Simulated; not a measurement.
Theory: DFT PBE, scalar-relativistic, plane waves, PAW. All cells share a 420 eV cutoff and Γ-centred k meshes spaced about 0.3 Å⁻¹ or finer (0.25 for metals, 2π included). No spin polarisation.

Structures of In2SiH2, relaxed with PBE:

A.

```
In Si H
1.0
    -2.46493    2.46493    3.43017
     2.46493   -2.46493    3.43017
     2.46493    2.46493   -3.43017
In Si H
2 1 2
Direct
  0.75000 0.25000 0.50000
  0.25000 0.75000 0.50000
  0.00000 0.00000 0.00000
  0.55589 0.55589 0.00000
  0.44411 0.44411 0.00000
```

B.

```
In Si H
1.0
     4.65226    0.00000    0.00000
    -2.32613    4.02898    0.00000
     0.00000    0.00000    5.49157
In Si H
2 1 2
Cartesian
  2.3261 1.3430 2.7458
  0.0000 0.0000 0.0000
  2.3261 1.3430 0.0000
  0.0000 2.6860 3.1267
  0.0000 2.6860 2.3649
```

C.

```
In Si H
1.0
     5.97425    0.00000    0.00000
     0.00000   11.85455    0.00000
     0.00000    0.00000    3.93362
In Si H
4 2 4
Direct
  0.00000 0.35442 0.50000
  0.50000 0.64558 0.50000
  0.00000 0.64558 0.50000
  0.50000 0.35442 0.50000
  0.25000 0.50000 0.99997
  0.75000 0.50000 0.00003
  0.81285 0.00000 0.23421
  0.68715 0.00000 0.23421
  0.18715 0.00000 0.76579
  0.31285 0.00000 0.76579
```

With PBE the energies per atom relative to A are: B +82 meV, C +34 meV.

Problem. What do the differences become with r2SCAN (500 eV) at these PBE geometries?

Solution. The order stays A < C < B.

```csv
cell,group,"coarse PBE screen (meV/atom, to 10)","PBE, fine mesh (meV/atom)",r2SCAN at the PBE cell (meV/atom),r2SCAN pressure (GPa),gap PBE (eV),gap r2SCAN (eV)
A,I4/mmm,0,0,0,-1.4,0.00,0.00
B,P-6m2,30,82,75,-1.4,0.00,0.00
C,Pmma,60,34,63,-0.8,0.00,0.00
```

Energies count from A, gaps are read on the mesh, and pressure is positive in compression.

Even the lowest cell shown lies +0.23 eV/atom against the elements' standard structures at this level. Weakly bound directions are ill-defined at this level, which has no dispersion term (Pmma), and this can change margins and order among such cells. With hydrogen, zero-point motion can shift such differences by 10 meV/atom or more. With atoms moved at random, A came back. B and C had no clear such test and can be saddle points.

Wall times, where recorded: r2SCAN single point (3 runs, 5 to 10 atoms), 24 to 96 s each on one thread; PBE cell relaxation (3 runs, 5 to 10 atoms), 45 to 90 s each on one thread; PBE phonon run, 6.6 min on 3 threads. They ran on Arm Neoverse V1. Launch command of the longest: `dft run input.yaml --threads 3 --pin off --max-ram 7680MiB --backend cpu --events-out ev --progress --plain --runs-dir out`. Each time covers all that its run computed. The hosts were shared with other jobs. The program was a development build.
